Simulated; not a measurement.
## BeSe and its competing phases

All numbers below come from DFT PBE, scalar-relativistic, plane waves, PAW. Settings: cutoff 420 eV, Γ-centred meshes spaced at most about 0.3 Å⁻¹ (2π included), Gaussian smearing. No spin polarisation.

Formation energies are uncorrected and refer to the elements' standard structures at the same level.

These are static total energies at zero pressure. The reference form of Se is held partly by dispersion forces, which this level lacks.

The competitors are the elements and 1 reference phase of this chemical system (from databases or known types: BeSe), relaxed at the same level; other known phases may be missing.

The candidate was reached from: 4-connected net, two elements alternating.

```cif
data_structure
_symmetry_space_group_name_H-M 'F-43m'
_symmetry_Int_Tables_number 216
_cell_length_a 9.7059
_cell_length_b 9.7059
_cell_length_c 9.7059
_cell_angle_alpha 90.000
_cell_angle_beta 90.000
_cell_angle_gamma 90.000
_cell_volume 914.33
loop_
_atom_site_label
_atom_site_type_symbol
_atom_site_symmetry_multiplicity
_atom_site_Wyckoff_symbol
_atom_site_fract_x
_atom_site_fract_y
_atom_site_fract_z
_atom_site_occupancy
Be1 Be 4 c 0.25000 0.25000 0.25000 1
Be2 Be 16 e 0.38766 0.38766 0.88766 1
Se1 Se 16 e 0.12094 0.37906 0.37906 1
Se2 Se 4 d 0.25000 0.25000 0.75000 1
```

Problem. Is it stable, and against what?

Solution. Not the lowest form: another structure of the same formula lies lower. Its formation energy is -0.601 eV/atom. The lowest competing phase at this composition is this:

```
phase      space group  source  share of atoms  ΔE_f (eV/atom)
 BeSe  F-43m (No. 216)     COD          1.0000          -0.797
```

The candidate lies 196 meV/atom above this phase. The candidate matches no cell in the subsets of the Crystallography Open Database and the Materials Project at hand. It is metastable at best. Whether it is a true minimum wasn't tested by phonons.
